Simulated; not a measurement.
# SrTe (WC type): a single-point run

Aim: a sound single-point run of SrTe (WC type). The structure is shown as the input types it.

Method: DFT PBE, scalar-relativistic, plane waves, PAW.

1 further run of the same task is left out (it didn't finish). Runs told in other sessions of the task aren't counted.

## 1. The starting structure

Symmetry: P-6m2, No. 187, hexagonal system. Conventional cell: a = 8.675 Å, b = 8.675 Å, c = 7.975 Å, α = 90.00°, β = 90.00°, γ = 120.00°.

Structure file:

```
Sr Te
1.0
     8.67509    0.00000    0.00000
    -4.33755    7.51285    0.00000
     0.00000    0.00000    7.97467
Sr Te
1 1
Direct
  0.00000 0.00000 0.00000
  0.66667 0.33333 0.50000
```

## 2. Running it

input.yaml reads:

```yaml
crystal:
  lattice:
    - [8.67509031, 0.0, 0.0]
    - [-4.33754516, 7.51284859, 0.0]
    - [0.0, 0.0, 7.97467168]
  atoms:
    - { symbol: Sr, position: [-2.775557561563e-17, 0.0, 0.0] }
    - { symbol: Te, position: [0.6666666666667, 0.3333333333333, 0.5] }
basis:
  ecutwfc: 420
  ecutrho_ratio: 4
kpoints:
  mp_grid: { grid: [10, 10, 8] }
hamiltonian:
  xc: pbe
scf:
  occupations: { method: gaussian, width: 0.05 }
  max_iter: 60
output:
  forces: true
  stress: true
```

On the command line:

```bash
$ dft run input.yaml --threads 2 --pin off --max-ram 2662MiB --backend cpu --events-out ev --progress --plain --runs-dir out
```

What happens when this is run?

This run ends as converged. That alone doesn't make the input a sound one.

The structure is inflated by the factor 1.89 between bohr and ångström. The shortest distance in the input is 6.40 Å, between atoms 1 (Sr) and 2 (Te).

Fix: convert the lengths to the unit that the input reads.

Cost: of two timed runs behind this (inputs of 2 atoms), the shorter took 28 s of wall time and the longer 36 s, on 2 threads of Arm Neoverse V2. For example: PBE single point, 28 s. The hosts were shared, so the times are rough. The program was a development build.
